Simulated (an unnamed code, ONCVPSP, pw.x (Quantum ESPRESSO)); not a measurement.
## From atom to crystal: ONCV potential for W (Z = 74)

W (Z = 74), optimised norm-conserving Vanderbilt (ONCV), made with ONCVPSP 4.0.1.1 (patched build) (PBE, scalar-relativistic). Core [Kr] 4d10 4f14, reference 5s2 5p6 5d4 6s1 6p1. Waves: 5s+6s: rc 2.00 bohr, ncon 4, nbas 7, qcut 5.5 1/bohr, 2 projectors; 5p+6p: rc 2.45 bohr, ncon 4, nbas 7, qcut 5.1 1/bohr, 3 projectors, debl 2.1 Ha; 5d: rc 2.05 bohr, ncon 5, nbas 10, qcut 7.4 1/bohr, 2 projectors, debl 1 Ha. Local part: polynomial inside 1.60 bohr (lpopt 5, dvloc0 -1 Ha). Core correction: polynomial model core, fcfact 0.75.

Atomic tests: cutoffs needed: 15 Ha and 18 Ha (the cutoffs (Ha) at which the residual kinetic energy of the hardest occupied pseudo-wave falls to 1 and 0.1 mHa per electron); ghost test: no bound ghost flagged; no localised positive-energy state flagged; largest excitation error: -14 meV (all-electron minus pseudo) for 5s2 5p6 5d4 6s0 6p0, out of 4 test configurations.

Crystal test: bcc W in pw.x 7.5, no spin, 14³ k-points, Fermi–Dirac smearing 0.01 Ry, cutoffs 50/200 Ry. The lattice is a test structure that the element need not adopt, and mesh and smearing are coarse.

pw.x input:

```
&control
  calculation='scf', prefix='x', pseudo_dir='./', outdir='./tmp', tstress=.true., disk_io='low'
/
&system
  ibrav=0, nat=1, ntyp=1, ecutwfc=50, ecutrho=200, nbnd=15,
  occupations='smearing', smearing='fd', degauss=0.01
/
&electrons
  conv_thr=1e-09, mixing_beta=0.4, electron_maxstep=70
/
ATOMIC_SPECIES
W 1.0 W.UPF
CELL_PARAMETERS angstrom
  -1.59168867 1.59168867 1.59168867
  1.59168867 -1.59168867 1.59168867
  1.59168867 1.59168867 -1.59168867
ATOMIC_POSITIONS crystal
W 0.0000 0.0000 0.0000
K_POINTS automatic
14 14 14 0 0 0
```

```bash
pw.x < W.scf.in > W.scf.out
```

Q: How does the run end?

A: It converges; the pressure is -2.59 GPa against 0.30 GPa from all-electron LAPW. The free energy does not fall steadily as the cutoff rises, most likely since the density grid, which shrinks with it, is too coarse for the model core; the lower cutoffs are not converged. The log shows:

```
     number of Kohn-Sham states=           15
     kinetic-energy cutoff     =      50.0000  Ry
     charge density cutoff     =     200.0000  Ry
     scf convergence threshold =      1.0E-09
     Exchange-correlation= PBE
     number of k points=   104  Fermi-Dirac smearing, width (Ry)=  0.0100
     iteration #  1     ecut=    50.00 Ry     beta= 0.40
     total energy              =    -181.57035664 Ry
     estimated scf accuracy    <       0.08352479 Ry
     iteration #  2     ecut=    50.00 Ry     beta= 0.40
     total energy              =    -181.57159603 Ry
     estimated scf accuracy    <       0.01154323 Ry
     iteration #  3     ecut=    50.00 Ry     beta= 0.40
     total energy              =    -181.57316411 Ry
     estimated scf accuracy    <       0.00058480 Ry
     iteration #  4     ecut=    50.00 Ry     beta= 0.40
     total energy              =    -181.57319717 Ry
     estimated scf accuracy    <       0.00001921 Ry
     iteration #  5     ecut=    50.00 Ry     beta= 0.40
     total energy              =    -181.57320024 Ry
     estimated scf accuracy    <       0.00000097 Ry
     iteration #  6     ecut=    50.00 Ry     beta= 0.40
     total energy              =    -181.57320040 Ry
     estimated scf accuracy    <       0.00000002 Ry
     iteration #  7     ecut=    50.00 Ry     beta= 0.40
     total energy              =    -181.57320040 Ry
     estimated scf accuracy    <          5.5E-09 Ry
     iteration #  8     ecut=    50.00 Ry     beta= 0.40
     the Fermi energy is    21.9628 ev
!    total energy              =    -181.57320040 Ry
     estimated scf accuracy    <          1.9E-10 Ry
     smearing contrib. (-TS)   =      -0.00245216 Ry
     The total energy is F=E-TS. E is the sum of the following terms:
     one-electron contribution =     -15.95066234 Ry
     hartree contribution      =      16.88571301 Ry
     xc contribution           =     -63.93465775 Ry
     ewald contribution        =    -118.57114116 Ry
     convergence has been achieved in   8 iterations
          total   stress  (Ry/bohr**3)                   (kbar)     P=      -25.87
```

Run time: one of the runs behind this, made with ONCVPSP, took 8.1 s of wall time on one thread of Arm Neoverse N1. Command: `oncvpsp.x < W.dat > W.out`. The machine was shared with other jobs.
